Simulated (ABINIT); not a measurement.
Set up this calculation in ABINIT 10.8.3 (patched build), as the native input.

```yaml
Task: single point
Functional: PBE
Potentials_or_basis: PseudoDojo NC SR PBE v0.4.1 standard
Cutoff: 952 eV
k_mesh: 6 × 6 × 6
Occupations: fermi-dirac, width 0.05 eV
Spin: no spin polarisation
```

PtS:

```
CELL_PARAMETERS angstrom
0.00000 2.89541 2.89541
2.89541 0.00000 2.89541
2.89541 2.89541 0.00000
ATOMIC_POSITIONS crystal
Pt 0.00000 0.00000 0.00000
S 0.25000 0.25000 0.25000
```

The cell comes from a database or a generator and needn't be the stable form of this composition.

These files were run (other wordings do the same):

run.abi

```
# Pseudopotentials
pp_dirpath "./"
pseudos "Pt.upf, S.upf"

# Structure
acell 7.7379101831 7.7379101831 7.7379101831
rprim
     0.0000000000     0.7071067812     0.7071067812
     0.7071067812     0.0000000000     0.7071067812
     0.7071067812     0.7071067812     0.0000000000
ntypat 2
znucl 78 16
natom 2
typat 1 2
xred
     0.0000000000     0.0000000000     0.0000000000
     0.2500000000     0.2500000000     0.2500000000

# Plane-wave basis
ecut 35.0

# k points
kptopt 1
ngkpt 6 6 6
nshiftk 1
shiftk 0.0 0.0 0.0

# Exchange and correlation
ixc 11

# Bands and occupations
nband 16
occopt 3
tsmear 0.05 eV

# SCF cycle
nstep 100
tolvrs 1.0e-10

# Output
iomode 3
prtwf 0
prteig 0
prtebands 0
prtden 1
prtvha 1
prtvclmb 1
prtpot 1
prtelf 1
```

Potentials or basis: PseudoDojo NC SR PBE v0.4.1 standard.

Run with:

```bash
$ mpirun --bind-to none -np 4 abinit run.abi > log 2>&1
```

It gave:

```json
{
 "Band gap on the k mesh": "none (metal or under the smearing width)",
 "Valence electrons inside the program's atomic spheres": "Pt 14.51; S 3.73"
}
```

Run time: 12 s on 4 MPI ranks on Arm Neoverse V1, on a shared host, peak memory 0.32 GiB a rank.
